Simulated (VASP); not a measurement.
A run of VASP 6.6.1 is set up as follows.

Contents of INCAR:

```
SYSTEM = SiSe2
ALGO     = Normal         ! electronic algorithm
EDIFF    = 1E-6           ! SCF threshold, eV
ENCUT    = 520            ! plane-wave cutoff, eV
GGA      = PE             ! functional
ISIF     = 2              ! what is computed and relaxed
ISMEAR   = -1             ! smearing method
LASPH    = .TRUE.         ! aspherical terms in the spheres
LCHARG   = .FALSE.        ! write CHGCAR
LREAL    = .FALSE.        ! projectors in reciprocal space
LWAVE    = .FALSE.        ! write WAVECAR
NBANDS   = 15             ! bands
NELM     = 100            ! most SCF steps
PREC     = Accurate       ! precision mode
SIGMA    = 0.03           ! smearing width, eV
```

Contents of KPOINTS:

```
k-points
0
G
  11 11 11
  0 0 0
```

File POSCAR:

```
SiSe2
1.0
    0.0000000000      3.1845820105      3.1845820105
    3.1845820105      0.0000000000      3.1845820105
    3.1845820105      3.1845820105      0.0000000000
Si Se
1 2
Direct
    0.0000000000      0.0000000000      0.0000000000
    0.2500000000      0.2500000000      0.2500000000
    0.7500000000      0.7500000000      0.7500000000
```

Potentials or basis: VASP PAW PBE potentials, release 64 (Si, Se).

Launch:

```console
$ cat potpaw_PBE.64/Si/POTCAR potpaw_PBE.64/Se/POTCAR > POTCAR
$ mpirun -np 1 vasp_std > vasp.out
```

**Question.** What does it give for the band gap on the k mesh?

**Answer.** None (metal or under the smearing width).

**Question.** Estimate the pressure.

**Answer.** 0.1 GPa.

Cost: the PBE single point behind this (3 atoms in its input) took 46 s of wall time on one MPI rank of Intel Xeon Platinum 8488C (Sapphire Rapids). The host was shared, so the time is rough.
